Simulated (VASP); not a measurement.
# KI (Fm-3m) in VASP: a series of runs

KI is run at these levels: LDA, PBE; tasks: single point.

All numbers are computed with VASP 6.6.1; they aren't measurements. Logs are shortened: lines on timing, memory, paths and dates and some standing lists are left out, and cuts for length are marked.

**What was measured.**

From a printed reference work, monograph, for a bulk crystal of KI: band gap 6.32 eV.

The results are compared with them further down.

## Step 1: The cell of the first run

Symmetry: Fm-3m, No. 225, cubic system. The conventional cell has a = 7.049 Å, b = 7.049 Å, c = 7.049 Å, α = 90.00°, β = 90.00°, γ = 90.00°. K (site symmetry m-3m) has 6 I at 3.52 Å within 4.6 Å. Within 4.6 Å of I (site symmetry m-3m) lie 6 K at 3.52 Å.

## Step 2: Single point, LDA

Input file INCAR:

```
SYSTEM = KI
PREC = Accurate
ENCUT = 520
EDIFF = 1E-7
ISMEAR = -1
SIGMA = 0.01
LREAL = .False.
LASPH = .True.
NELM = 100
ALGO = Normal
ISIF = 2
LWAVE = .False.
LCHARG = .True.
LELF = .True.
LVHAR = .True.
NBANDS = 15
```

Input file KPOINTS:

```
Automatic mesh
0
Gamma
  8 8 8
  0 0 0
```

Input file POSCAR:

```
KI
1.0
    0.0000000000      3.5245500000      3.5245500000
    3.5245500000      0.0000000000      3.5245500000
    3.5245500000      3.5245500000      0.0000000000
K I
1 1
Direct
    0.0000000000      0.0000000000      0.0000000000
    0.5000000000      0.5000000000      0.5000000000
```

Potentials or basis: VASP PAW LDA potentials, release 64 (K_sv, I).

Command:

```
cat potpaw_LDA.64/K_sv/POTCAR potpaw_LDA.64/I/POTCAR > POTCAR
mpirun -np 1 vasp_std > vasp.out
```

OUTCAR:

```text
SYSTEM = KI
   PREC = Accurate
   ENCUT = 520
   EDIFF = 1E-7
   ISMEAR = -1
   LREAL = .False.
   LASPH = .True.
   NELM = 100
   ISIF = 2

 ion  position               nearest neighbor table
   1  0.000  0.000  0.000-   2 3.52   2 3.52   2 3.52   2 3.52   2 3.52   2 3.52
   2  0.500  0.500  0.500-   1 3.52   1 3.52   1 3.52   1 3.52   1 3.52   1 3.52

  LATTYP: Found a face centered cubic cell.
 ALAT       =     7.0491000000

  Lattice vectors:

 A1 = (   0.0000000000,   3.5245500000,   3.5245500000)
 A2 = (   3.5245500000,   0.0000000000,   3.5245500000)
 A3 = (   3.5245500000,   3.5245500000,   0.0000000000)

Analysis of symmetry for initial positions (statically):
=====================================================================
 Subroutine PRICEL returns:
 Original cell was already a primitive cell.

 Routine SETGRP: Setting up the symmetry group for a
 face centered cubic supercell.

 Subroutine GETGRP returns: Found 48 space group operations
 (whereof 48 operations were pure point group operations)
 out of a pool of 48 trial point group operations.

The static configuration has the point symmetry O_h .

Analysis of symmetry for dynamics (positions and initial velocities):
=====================================================================
 Subroutine PRICEL returns:
 Original cell was already a primitive cell.

 Routine SETGRP: Setting up the symmetry group for a
 face centered cubic supercell.

 Subroutine GETGRP returns: Found 48 space group operations
 (whereof 48 operations were pure point group operations)
 out of a pool of 48 trial point group operations.

The dynamic configuration has the point symmetry O_h .

 Subroutine INISYM returns: Found 48 space group operations
 (whereof 48 operations are pure point group operations),
 and found     1 'primitive' translations

----------------------------------------------------------------------------------------

                                     Primitive cell

  volume of cell :      87.5671

  direct lattice vectors                    reciprocal lattice vectors
     0.000000000  3.524550000  3.524550000    -0.141862082  0.141862082  0.141862082
     3.524550000  0.000000000  3.524550000     0.141862082 -0.141862082  0.141862082
     3.524550000  3.524550000  0.000000000     0.141862082  0.141862082 -0.141862082

  length of vectors
     4.984466411  4.984466411  4.984466411     0.245712333  0.245712333  0.245712333

  position of ions in fractional coordinates (direct lattice)
     0.000000000  0.000000000  0.000000000
     0.500000000  0.500000000  0.500000000

  ion indices of the primitive-cell ions
   primitive index   ion index
                 1           1
                 2           2

----------------------------------------------------------------------------------------

 KPOINTS: Automatic mesh

Automatic generation of k-mesh.
 Grid dimensions read from file:
 generate k-points for:    8    8    8

 Generating k-lattice:

  Cartesian coordinates                     Fractional coordinates (reciprocal lattice)
    -0.017732760  0.017732760  0.017732760     0.125000000  0.000000000  0.000000000
     0.017732760 -0.017732760  0.017732760     0.000000000  0.125000000  0.000000000
     0.017732760  0.017732760 -0.017732760     0.000000000  0.000000000  0.125000000

  Length of vectors
     0.030714042  0.030714042  0.030714042

  Shift w.r.t. Gamma in fractional coordinates (k-lattice)
     0.000000000  0.000000000  0.000000000

 Subroutine IBZKPT returns following result:
 ===========================================

 Found     29 irreducible k-points:

 Following reciprocal coordinates:
            Coordinates               Weight
  0.000000  0.000000  0.000000      1.000000
  0.125000  0.000000  0.000000      8.000000
  0.250000  0.000000  0.000000      8.000000
  0.375000  0.000000  0.000000      8.000000
  0.500000  0.000000  0.000000      4.000000
  0.125000  0.125000  0.000000      6.000000
[... 16 lines left out ...]
  0.500000  0.250000  0.125000     48.000000
 -0.375000  0.250000  0.125000     24.000000
 [... further k-points ...]
   k-points           NKPTS =     29   k-points in BZ     NKDIM =     29   number of bands    NBANDS=     15
   number of dos      NEDOS =    301   number of ions     NIONS =      2
   total plane-waves  NPLWV =  64000
   dimension x,y,z NGX =    40 NGY =   40 NGZ =   40
   dimension x,y,z NGXF=    80 NGYF=   80 NGZF=   80
   ions per type =               1   1
   NGX,Y,Z   is equivalent  to a cutoff of  13.34, 13.34, 13.34 a.u.
   NGXF,Y,Z  is equivalent  to a cutoff of  26.68, 26.68, 26.68 a.u.
 SYSTEM =  KI
   PREC   = accura    normal or accurate (medium, high low for compatibility)
   ISTART =      0    job   : 0-new  1-cont  2-samecut
   ICHARG =      2    charge: 1-file 2-atom 10-const
   ISPIN  =      1    spin polarized calculation?
   LNONCOLLINEAR =      F non collinear calculations
   LSORBIT =      F    spin-orbit coupling
   LASPH  =      T    aspherical Exc in radial PAW
   ENCUT  =  520.0 eV  38.22 Ry    6.18 a.u.   9.27  9.27  9.27*2*pi/ulx,y,z
   NELM   =    100;   NELMIN=  2; NELMDL= -5     # of ELM steps
   EDIFF  = 0.1E-06   stopping-criterion for ELM
   LREAL  =      F    real-space projection
   EDIFFG = 0.1E-05   stopping-criterion for IOM
   NSW    =      0    number of steps for IOM
   IBRION =     -1    ionic relax: 0-MD 1-quasi-New 2-CG
   NFREE  =      0    steps in history (QN), initial steepest desc. (CG)
   ISIF   =      2    stress and relaxation
   ISYM   =      2    0-nonsym 1-usesym 2-fastsym
   POTIM  = 0.5000    time-step for ionic-motion
   TEBEG  =    0.0;   TEEND  =   0.0 temperature during run
   PSTRESS=    0.0 pullay stress
   NELECT =      16.0000    total number of electrons
   NUPDOWN=      -1.0000    fix difference up-down
   EMIN   =  10.00;   EMAX   =-10.00  energy-range for DOS
   EFERMI =   0.00;   METHOD = LEGACY
   ISMEAR =    -1;   SIGMA  =   0.01  broadening in eV -4-tet -1-fermi 0-gaus
   EFERMI_NEDOS =   21; number of points for ismear=-14 and -15
   IALGO  =     38    algorithm
   IMIX   =      4    mixing-type and parameters
     AMIX     =   0.40;   BMIX     =  1.00
     AMIX_MAG =   1.60;   BMIX_MAG =  1.00
  volume/ion in A,a.u.               =      43.78       295.47
  Fermi-wavevector in a.u.,A,eV,Ry     =   0.928969  1.755497 11.741598  0.862983
  Thomas-Fermi vector in A             =   2.055202
   LORBIT       =      0    0 simple, 1 ext, 2 COOP (PROOUT), +10 PAW based schemes
   GGA     = CA    functional components
   LHFCALC =     F    Hartree Fock is set to
   AEXX    =    0.0000 exact exchange contribution
   IVDW    =     0    specifies the selected vdW correction
   LEPSILON=     F    determine dielectric tensor
   LRPA    =     F    only Hartree local field effects (RPA)
 non-spin polarized calculation
  energy-cutoff  :      520.00
  volume of cell :       87.57
 maximum number of plane-waves:      2397
 NGX is ok and might be reduce to    40

 number of electron      15.9999999 magnetization

 Free energy of the ion-electron system (eV)
  ---------------------------------------------------
  ext. energy  EPLUGINS =         0.00000000
  ---------------------------------------------------
  free energy    TOTEN  =        -6.13336283 eV

  energy without entropy =       -6.13336283  energy(sigma->0) =       -6.13336283

 E-fermi :  -0.3601     XC(G=0):  -7.6521

 val. band max:       -0.5875987437   @ k =   0.0000   0.0000   0.0000
 cond. band min:       3.0432964346   @ k =   0.0000   0.0000   0.0000
 fundamental gap:      3.6308951784
 Fermi energy:        -0.3601022544

 k-point     1 :       0.0000    0.0000    0.0000
  band No.  band energies     occupation
      1     -28.7142      2.00000
      2     -12.4400      2.00000
      3     -12.4400      2.00000
      4     -12.4400      2.00000
      5     -11.1688      2.00000
      6      -0.5876      2.00000
      7      -0.5876      2.00000
      8      -0.5876      2.00000
      9       3.0433      0.00000
     10       5.6918      0.00000
     11       5.6918      0.00000
     12       5.6918      0.00000
     13       6.4552      0.00000
     14       6.4552      0.00000
     15       8.8952      0.00000

 k-point     2 :       0.1250    0.0000    0.0000
  band No.  band energies     occupation
      1     -28.7139      2.00000
      2     -12.4705      2.00000
      3     -12.4404      2.00000
      4     -12.4404      2.00000
      5     -11.1192      2.00000
      6      -0.8690      2.00000
      7      -0.6451      2.00000
      8      -0.6451      2.00000
      9       3.4453      0.00000
     10       5.6119      0.00000
     11       5.8626      0.00000
     12       5.8626      0.00000
     13       6.6372      0.00000
     14       6.6372      0.00000
     15       9.4411      0.00000

 k-point     3 :       0.2500    0.0000    0.0000
  band No.  band energies     occupation
      1     -28.7130      2.00000
      2     -12.5367      2.00000
      3     -12.4414      2.00000
      4     -12.4414      2.00000
      5     -11.0059      2.00000
      6      -1.4055      2.00000
      7      -0.7762      2.00000
      8      -0.7762      2.00000
      9       4.1816      0.00000
     10       5.7518      0.00000
     11       6.3111      0.00000
     12       6.3111      0.00000
     13       7.1591      0.00000
     14       7.1591      0.00000
     15       9.4893      0.00000
[... 343 lines left out ...]
 k-point    23 :       0.5000    0.2500    0.1250
  band No.  band energies     occupation
      1     -28.7117      2.00000
      2     -12.5613      2.00000
      3     -12.4589      2.00000
      4     -12.4473      2.00000
      5     -10.9236      2.00000
      6      -1.7038      2.00000
      7      -1.0852      2.00000
      8      -0.9610      2.00000
      9       5.0608      0.00000
     10       5.7127      0.00000
     11       6.4858      0.00000
     12       7.4292      0.00000
     13       7.7613      0.00000
     14       7.9719      0.00000
     15       9.2464      0.00000

 k-point    24 :      -0.3750    0.2500    0.1250
  band No.  band energies     occupation
      1     -28.7114      2.00000
      2     -12.5703      2.00000
      3     -12.4594      2.00000
      4     -12.4499      2.00000
      5     -10.9019      2.00000
      6      -1.7634      2.00000
      7      -1.1651      2.00000
      8      -0.9987      2.00000
      9       5.2005      0.00000
     10       6.0265      0.00000
     11       6.5718      0.00000
     12       7.4691      0.00000
     13       7.9246      0.00000
     14       8.1495      0.00000
     15       9.0590      0.00000

 [... further k-points ...]

------------------------ aborting loop because EDIFF is reached ----------------------------------------

  FORCE on cell =-STRESS in cart. coord.  units (eV):
  Direction    XX          YY          ZZ          XY          YZ          ZX
  --------------------------------------------------------------------------------------
  -------------------------------------------------------------------------------------
  Total       -0.6675326     -0.6675326     -0.6675326      0.0000000      0.0000000      0.0000000
  in kB      -12.2135542    -12.2135542    -12.2135542      0.0000000      0.0000000      0.0000000
  external PRESSURE =     -12.2135542 kB  Pullay stress =       0.0000000 kB

 VOLUME and BASIS-vectors are now :
 -----------------------------------------------------------------------------
  energy-cutoff  :      520.00
  volume of cell :       87.57
      direct lattice vectors                 reciprocal lattice vectors
     0.000000000  3.524550000  3.524550000    -0.141862082  0.141862082  0.141862082
     3.524550000  0.000000000  3.524550000     0.141862082 -0.141862082  0.141862082
     3.524550000  3.524550000  0.000000000     0.141862082  0.141862082 -0.141862082

 POSITION                                       TOTAL-FORCE (eV/Angst)
 -----------------------------------------------------------------------------------
      0.00000      0.00000      0.00000        -0.000000      0.000000     -0.000000
      3.52455      3.52455      3.52455         0.000000      0.000000      0.000000
 -----------------------------------------------------------------------------------
    total drift:                                0.000000     -0.000000     -0.000000

  FREE ENERGIE OF THE ION-ELECTRON SYSTEM (eV)
  ---------------------------------------------------
  free  energy   TOTEN  =        -6.1333628267 eV

  energy  without entropy=       -6.1333628267  energy(sigma->0) =       -6.13336283
```

It took 41 s on 1 thread of Intel Xeon Platinum 8488C (Sapphire Rapids), shared host; peak memory 0.2 GiB.

What came out:

| Item | Value |
| --- | --- |
| Free energy | -6.1334 eV |
| Pressure | -1.2 GPa |
| Band gap on the k mesh | 3.63 eV |

Levels at points of the mesh, in eV from the valence-band top:
```csv
k point,band 4,band 5,band 6,band 7,band 8,band 9,band 10,band 11,band 12,band 13
"(0.00, 0.00, 0.00)",-11.85,-10.58,0.00,0.00,0.00,3.63,6.28,6.28,6.28,7.04
"(0.50, 0.00, 0.00)",-11.86,-10.27,-1.40,-0.36,-0.36,5.26,7.46,7.97,7.97,8.48
"(0.50, 0.50, 0.00)",-11.87,-10.43,-1.05,-0.38,-0.38,4.68,5.49,7.95,8.53,8.53
```

Caveat: spin-orbit coupling is left out, which moves the levels of the heavy elements. A k mesh can miss the band edges.

(Continued in part 2 of 2.)
